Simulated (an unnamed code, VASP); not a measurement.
# BeCo (BeCo in the Bh ordering) in two plane-wave programs, part 2 of 2

Aim: how closely do two programs agree when they are given the same cell, functional and k mesh? The cell is generated by rule, not measured, and may not be a known phase. The cell is taken from a series of runs on this material, whose earlier steps may have relaxed, scaled, displaced or heated it; both programs get it as it stands.

VASP 6.6.1 and the unnamed code.

So far: Starting point; VASP: relaxation of cell and atoms, PBE.

The structure was built from a prototype and need not be the compound's stable phase.

### Step 3. The unnamed code: relaxation of cell and atoms, PBE

Level of this step: the unnamed code beside VASP: Kohn-Sham DFT, plane waves, PBE (unnamed code).

The unnamed code runs on its default PAW (the set named soft_2) files.

The same cell, functional, mesh and smearing now go to the unnamed code, which takes its cutoff from its data sets.

File input.yaml:

```yaml
crystal:
  lattice:
    - [2.38785, 0.0, 0.0]
    - [-1.19393, 2.06794, 0.0]
    - [0.0, 0.0, 3.89937]
  atoms:
    - { symbol: Be, position: [0.33333333, 0.66666667, 0.25] }
    - { symbol: Co, position: [0.66666667, 0.33333333, 0.75], spin: 0.87 }
kpoints:
  mp_grid: { grid: [15, 15, 8] }
hamiltonian:
  xc: pbe
scf:
  occupations: { method: gaussian, width: 0.1 }
output:
  forces: true
  stress: true
  eigenvalues: true
  populations: true
magnetization:
  spin_polarized: true
relax:
  adjacent_minimum: "off"
  f_tol: 0.005
  max_steps: 80
  cell: { stress_tol: 0.05 }
```

Launch:

```
dft run input.yaml --threads 4 --pin off --max-ram 8192MiB --backend cpu --events-out ev --progress --plain --runs-dir out
```

Numbers of over 12 decimals in the logs are rounded to 6 here.

Log:

```text
Engine: dft, aarch64-unknown-linux-gnu
Pseudopotentials: kind: paw
Pseudopotential: Be, paw, valence charge 2, recommended cutoff 420 eV (normal), Be.paw
Pseudopotential: Co, paw, valence charge 17, recommended cutoff 420 eV (normal), Co.paw
Functional definition: PBE
  parameter kappa = 0.804
  parameter beta = 0.066725
  exchange = pbe_x(kappa = kappa, mu = beta*pi^2/3)
  correlation = pbe_c(beta = beta)
Crystal: 2 atoms, lattice volume = 19.255 Å³
Basis set: ecut = 420 eV, 373 PW (Γ), exchange–correlation on 32×32×54 points (8 copies of the dense FFT grid, shifted against one another)
Bands: 14, of which v1, the nominal top of the filled ones, is band 10 counted from 1 (9 counted from 0)
Symmetry: 12 space group operations
Space group: P-6m2 (ITA 187), of the structure as read, at distance tolerance 2.7e-5 Å
Magnetic group: BNS 187.209 (UNI 1439), of the structure as read, at distance tolerance 2.7e-5 Å
k-points: 135 of 1800 (time reversal used)
Non-local potential: Be, projectors of the file, l = 0: 2, l = 1: 2, l = 2: 1
Non-local potential: Co, projectors of the file, l = 0: 3, l = 1: 2, l = 2: 3, l = 3: 1
PAW form: soft (Blöchl's): semilocal exchange-correlation on the pseudo side does not see the compensation charge
PAW one-centre angular grid: Be, 110 points (default); XC on 64 Gauss nodes
PAW one-centre angular grid: Co, 590 points (default); XC on 64 Gauss nodes
Initial density: superposition of atomic densities (chi_scale 0.1, normalization cell)
Starting moments: Σ|m| = 0.87 μB on 1 of 2 sites
Initial wavefunctions: pseudopotential atomic-orbital guess
Functional: x = pbe(κ = 0.804, μ = 0.219515), c = pbe(β = 0.066725)
SCF iter   1: F=—  HF=-5219.038454 eV  |F-HF|=—  |Δ(HF+E_count)|=         —  Δρ=7.96e-2 (↑6.35e-2 ↓7.96e-2)  dr2=2.39e0  dr2_m=3.87e-2  M=0.802 μB ∫|m|=0.883 μB  β_m=0.30  ethr=3.10e-3  ⟨swp⟩=4.8  Hψ=18597  notcnv=0
Mixer restart at iter 1: flushing history
preconditioner: auto → none  [metal: Δε(μ)=0.002 eV  Ē_g=8.935 eV  σ=0.100 eV  W_gap=0.01  n_scr=2 (ndim 8)  ℏωp=28.1 eV  f_vac=0.000  D(μ)=2.23/eV (n_scr^D=34)  sad-step TF]
SCF iter   2: F=—  HF=-5218.105493 eV  |F-HF|=—  |Δ(HF+E_count)|=   9.33e-1  Δρ=1.74e-2 (↑1.63e-2 ↓1.74e-2)  dr2=6.39e-2  dr2_m=3.17e-2  M=0.836 μB ∫|m|=0.915 μB  β_m=0.31  ethr=3.10e-3  ⟨swp⟩=2.3  Hψ=8638  notcnv=0  defer=69
SCF iter   3: F=—  HF=-5218.422394 eV  |F-HF|=—  |Δ(HF+E_count)|=         —  Δρ=2.84e-2 (↑2.84e-2 ↓1.32e-2)  dr2=7.03e-2  dr2_m=6.77e-2  M=0.911 μB ∫|m|=1.010 μB  β_m=0.31  ethr=3.36e-4  ⟨swp⟩=2.9  Hψ=7048  notcnv=0  defer=66
Mixer restart at iter 3: flushing history
SCF iter   4: F=—  HF=-5218.716057 eV  |F-HF|=—  |Δ(HF+E_count)|=   2.94e-1  Δρ=1.24e-2 (↑1.24e-2 ↓1.02e-2)  dr2=7.93e-3  dr2_m=2.07e-2  M=0.882 μB ∫|m|=0.989 μB  β_m=0.43  ethr=3.36e-4  ⟨swp⟩=2.0  Hψ=6233  notcnv=0  defer=66
SCF iter   5: F=—  HF=-5218.941800 eV  |F-HF|=—  |Δ(HF+E_count)|=   2.26e-1  Δρ=1.49e-2 (↑1.49e-2 ↓1.32e-2)  dr2=1.19e-1  dr2_m=6.44e-4  M=0.842 μB ∫|m|=0.959 μB  β_m=0.31  ethr=4.17e-5  ⟨swp⟩=2.0  Hψ=7686  notcnv=0  defer=64  recentre
SCF iter   6: F=—  HF=-5218.990205 eV  |F-HF|=—  |Δ(HF+E_count)|=   4.84e-2  Δρ=7.43e-3 (↑3.54e-3 ↓7.43e-3)  dr2=1.85e-2  dr2_m=1.18e-3  M=0.823 μB ∫|m|=0.944 μB  β_m=0.66  ethr=4.17e-5  ⟨swp⟩=2.0  Hψ=7538  notcnv=0  defer=64
SCF iter   7: F=—  HF=-5219.047585 eV  |F-HF|=—  |Δ(HF+E_count)|=   5.74e-2  Δρ=8.90e-3 (↑6.43e-3 ↓8.90e-3)  dr2=3.27e-2  dr2_m=3.93e-4  M=0.786 μB ∫|m|=0.907 μB  β_m=0.81  ethr=4.17e-5  ⟨swp⟩=1.3  Hψ=5533  notcnv=0  defer=63
SCF iter   8: F=—  HF=-5219.065796 eV  |F-HF|=—  |Δ(HF+E_count)|=   1.82e-2  Δρ=5.70e-3 (↑2.46e-3 ↓5.70e-3)  dr2=2.58e-3  dr2_m=2.86e-3  M=0.728 μB ∫|m|=0.847 μB  β_m=0.90  ethr=4.17e-5  ⟨swp⟩=2.3  Hψ=7511  notcnv=0  defer=69
SCF iter   9: F=—  HF=-5219.066544 eV  |F-HF|=—  |Δ(HF+E_count)|=   7.48e-4  Δρ=4.63e-3 (↑3.09e-3 ↓4.63e-3)  dr2=6.63e-4  dr2_m=2.57e-3  M=0.708 μB ∫|m|=0.824 μB  β_m=0.40  ethr=1.36e-5  ⟨swp⟩=1.2  Hψ=4998  notcnv=0  defer=69
SCF iter  10: F=—  HF=-5219.062439 eV  |F-HF|=—  |Δ(HF+E_count)|=   4.10e-3  Δρ=2.46e-3 (↑8.74e-4 ↓2.46e-3)  dr2=4.67e-4  dr2_m=4.28e-4  M=0.694 μB ∫|m|=0.804 μB  β_m=0.49  ethr=3.49e-6  ⟨swp⟩=2.0  Hψ=5756  notcnv=0  defer=68
SCF iter  11: F=—  HF=-5219.065456 eV  |F-HF|=—  |Δ(HF+E_count)|=   3.02e-3  Δρ=1.86e-3 (↑4.31e-4 ↓1.86e-3)  dr2=5.71e-4  dr2_m=1.22e-4  M=0.650 μB ∫|m|=0.756 μB  β_m=0.77  ethr=2.46e-6  ⟨swp⟩=2.1  Hψ=5966  notcnv=0  defer=69
SCF iter  12: F=—  HF=-5219.066954 eV  |F-HF|=—  |Δ(HF+E_count)|=   1.50e-3  Δρ=1.02e-3 (↑1.02e-3 ↓9.81e-4)  dr2=6.08e-4  dr2_m=1.15e-5  M=0.607 μB ∫|m|=0.706 μB  β_m=0.82  ethr=2.46e-6  ⟨swp⟩=2.2  Hψ=5808  notcnv=0  defer=69
SCF iter  13: F=—  HF=-5219.067133 eV  |F-HF|=—  |Δ(HF+E_count)|=   1.79e-4  Δρ=4.05e-4 (↑4.05e-4 ↓2.09e-4)  dr2=6.45e-6  dr2_m=1.64e-5  M=0.595 μB ∫|m|=0.691 μB  β_m=0.91  ethr=2.46e-6  ⟨swp⟩=2.1  Hψ=4954  notcnv=0  defer=70
[...]
SCF iter   9: F=—  HF=-5219.204603 eV  |F-HF|=—  |Δ(HF+E_count)|=   1.08e-6  Δρ=8.39e-7 (↑3.24e-7 ↓8.39e-7)  dr2=4.61e-11  dr2_m=5.37e-11  M=0.146 μB ∫|m|=0.180 μB  β_m=0.68  ethr=3.25e-12  ⟨swp⟩=2.0  Hψ=5315  notcnv=0
SCF iter  10: F=—  HF=-5219.204603 eV  |F-HF|=—  |Δ(HF+E_count)|=  9.82e-11  Δρ=2.63e-7 (↑2.63e-7 ↓2.30e-7)  dr2=1.00e-12  dr2_m=9.33e-12  M=0.146 μB ∫|m|=0.180 μB  β_m=0.84  ethr=1.00e-12  ⟨swp⟩=2.1  Hψ=5174  notcnv=0
SCF iter  11: F=—  HF=-5219.204603 eV  |F-HF|=—  |Δ(HF+E_count)|=  4.55e-12  Δρ=1.40e-7 (↑1.40e-7 ↓7.04e-8)  dr2=2.46e-12  dr2_m=1.08e-12  M=0.146 μB ∫|m|=0.180 μB  β_m=0.92  ethr=1.00e-12  ⟨swp⟩=1.0  Hψ=3780  notcnv=0
SCF iter  12: F=-5219.204603 eV  HF=-5219.204603 eV  |F-HF|=9.09e-13  |Δ(HF+E_count)|=  4.55e-12  Δρ=1.73e-8 (↑1.73e-8 ↓9.51e-9)  dr2=7.98e-14  dr2_m=3.94e-15  M=0.146 μB ∫|m|=0.180 μB  ethr=1.00e-12  ⟨swp⟩=3.9  Hψ=14419  notcnv=0
SCF 7 converged in 12 iterations: F = -5219.204603 eV  dr2 = 7.98e-14
  greatest PAW one-centre occupation: 1.000 electrons in one spin orbital (limit 2), on the Co atom at site 1 (counted from 0), in its partial waves of l = 0
relax step   7: F+E_penalty+E_count = -5219.20460292 eV  Δ(F+E_penalty+E_count) = +2.599e-4 eV  max|allowed force component| = 1.850e-17 eV/Å  Δτ_max = 0.0000 Å  P = +0.010 GPa  Ω = 18.185 Å³  stress off target by 6.64e-2 GPa  SCF on the basis re-selected at this cell (its energy is not comparable with the rows above)  (12 SCF iters)
[...]
relax step   8: F+E_penalty+E_count = -5219.20460523 eV  Δ(F+E_penalty+E_count) = -2.309e-6 eV  max|allowed force component| = 5.089e-17 eV/Å  Δτ_max = 0.0000 Å  P = +0.001 GPa  Ω = 18.185 Å³  energy of the carried Pulay correction = +4.898e-8 eV  (6 SCF iters, dr2 threshold 1.10e-8 eV, accepted)
[...]
relax step   9: F+E_penalty+E_count = -5219.20460475 eV  Δ(F+E_penalty+E_count) = +4.793e-7 eV  max|allowed force component| = 5.551e-17 eV/Å  Δτ_max = 0.0000 Å  P = +0.001 GPa  Ω = 18.185 Å³  stress off target by 2.28e-3 GPa  SCF on the basis re-selected at this cell (its energy is not comparable with the rows above)  (5 SCF iters)
basis re-selected at this cell: Δ(F+E_penalty+E_count) = +4.793e-7 eV, ΔP = -0.000 GPa vs the last step (what re-selecting the basis moved, of the pressure what is left beyond the Pulay correction that the steps carried, after the strain that the cell walked since its last selection, with what the two solves' SCF thresholds leave and, on support functions, any second-order correction that the steps lacked; it is no m [...]
SCF converged after 5 iterations
Magnetization: 0.1447 μB (9.5724 up, 9.4276 down)
Absolute magnetization: 0.1792 μB (∫|ρ↑−ρ↓|, with the PAW one-centre terms)
Spin contamination: 0.0017 ħ² per cell (⟨S²⟩ above its minimum at these occupations)
Per-site moments (μB) at R_I (Å): [(-0.0076667, 0.930863), (0.160752, 0.930863)]
Free energy (F): -5219.204605 eV
Harris-Foulkes:  -5219.204605 eV  (|F-HF|=2.73e-12)
Internal energy: -5219.196073 eV  (E = F + TS)
E sigma→0 (E₀):  -5219.200339 eV
Entropy (-TS):   -0.008532 eV (-4.266 meV/atom)
Fermi energy:    14.219685 eV
--- Per-component energies (eV) ---
  E_band       = -295.307757
  E_kinetic    = 477.808023
  E_local      = -3660.115316  (includes V_loc(G=0)·N_el)
  E_nonlocal   = 456.907079
  E_hartree    = 1573.745296
  E_xc         = -179.861502
  E_vxc        = -227.473209  (∫ρ·V_xc dr)
  E_paw        = -1574.338565  (= ΣΔE_a)
  E_vpaw       = -489.925195  (= ΣTr[D̂ρ^β])
  E_aug_tail   = 0.000109  (compensation charges beyond the density's cutoff)
  E_ewald      = -2313.341197
  E_smearing   = -0.008532  (= −TS)
  E_closure    = -0.000000  (closes the sum)
  Σ components = -5219.204605   (vs F -5219.204605, Δ=0.00e0)
--- Forces (eV/Å), atoms counted from 1 ---
  atom   1  Be     0.00000000     0.00000000     0.00000000
  atom   2  Co    -0.00000000    -0.00000000     0.00000000
  max |Σ_I F_I| component: 1.85e-17 eV/Å
--- Stress (GPa, compression-positive) ---
        0.002277      -0.000000       0.000000
       -0.000000       0.002277       0.000000
        0.000000       0.000000      -0.000136
  P = ⅓ Tr σ = 0.0015 GPa (0.015 kbar)
--- Band table (eV; the first three rows and the last of 270) ---
  k-point 0 ↑: bands = [... 6 lower, 12.5826, 12.5826, 13.6149, 14.0978, 14.0978, 21.5458, 29.3770, 29.3770]
  k-point 1 ↑: bands = [... 6 lower, 12.5880, 12.5880, 13.2485, 14.0838, 14.0838, 22.4261, 29.3996, 29.3996]
  k-point 2 ↑: bands = [... 6 lower, 12.6012, 12.6012, 12.7059, 14.0502, 14.0502, 24.5815, 29.4495, 29.4495]
  k-point 134 ↓: bands = [... 6 lower, 11.7415, 12.2554, 13.7993, 14.8104, 18.3409, 19.1176, 21.3215, 22.6812]
--- Relaxed structure (7 steps of the walk, 7 accepted, 2 SCFs on fresh bases) ---
  F+E_penalty+E_count = -5219.20460475 eV   max|allowed force component| = 5.551e-17 eV/Å   (the final SCF, on the basis selected at the relaxed cell)
  cell:  # Å, volume = 18.1854 Å³
    - [2.440619, 2.9505450394641524e-6, 0.0]
    - [-1.220312, 2.113637, 0.0]
    - [0.0, 0.0, 3.525263]
  atoms:
    - { symbol: Be, position: [0.333333, 0.666667, 0.250000] }
    - { symbol: Co, position: [0.666667, 0.333333, 0.750000] }
--- Löwdin populations: 2 sites ---
  site symbol       q [e]    m [muB]
     0     Be      1.0470    -0.0017
     1     Co     17.2084     0.1610
  spilling = 0.039191 (of n_electrons = 19.000000)
```

Run time: 25 s. Hardware: 4 threads of Arm Neoverse V2, shared host; peak memory 0.43 GiB.

The column dr2 measures how far the density is from self-consistency, as an energy; F and HF (Harris–Foulkes) agree once it is small.

### Step 4. Comparison

Known differences besides the potentials themselves: the data sets hold 19 valence electrons in the unnamed code (on its default PAW (the set named soft_2) files) and 11 in VASP; the cutoff is 420 eV in the unnamed code and 600 eV in VASP; the unnamed code adds a Pulay correction to the stress that steers its cell, VASP none; site moments are counted in spheres of each program's own size. Total energies have different zeros and are not compared.

Both answers:

```
                                         quantity  unnamed  VASP  difference
                                      volume (Å³)   18.19  18.15     +0.18 %
edge a after relaxation, in the typed setting (Å)   2.441  2.439     +0.06 %
edge c after relaxation, in the typed setting (Å)   3.525  3.523     +0.07 %
                                total moment (μB)    0.14   0.13       +0.01
                               moment on Co2 (μB)    0.16   0.15       +0.01
```

### Step 5. What came out

```yaml
difference_in_volume_relaxation_of_cell_and_atoms_pbe: 0.18 %
```

What this shows: The difference in volume is 0.18 % (relaxation of cell and atoms, PBE), within the 1.2 % picked in this series as the mark of a large difference, as far as the stopping tolerances let one tell. The data sets hold unlike numbers of valence electrons (19 in the unnamed code and 11 in VASP), so part of the differences may come from the potentials. How closely two codes agree says nothing of how well the functional describes the real material.

[Lines on the potential files, build, host, timing and source positions are cut from VASP's logs without a mark.]

[Logs are printed without paths, hosts, clocks, repeated set-up lines and the standing remarks that a program may print on its own settings, such as how far it seeks lower states.]

[Hosts, paths, dates, database ids (printed as entryN), source tags and the programs' standing remarks are cut or masked in the printed files.]

[VASP runs that did not converge can be left out without a line of their own.]
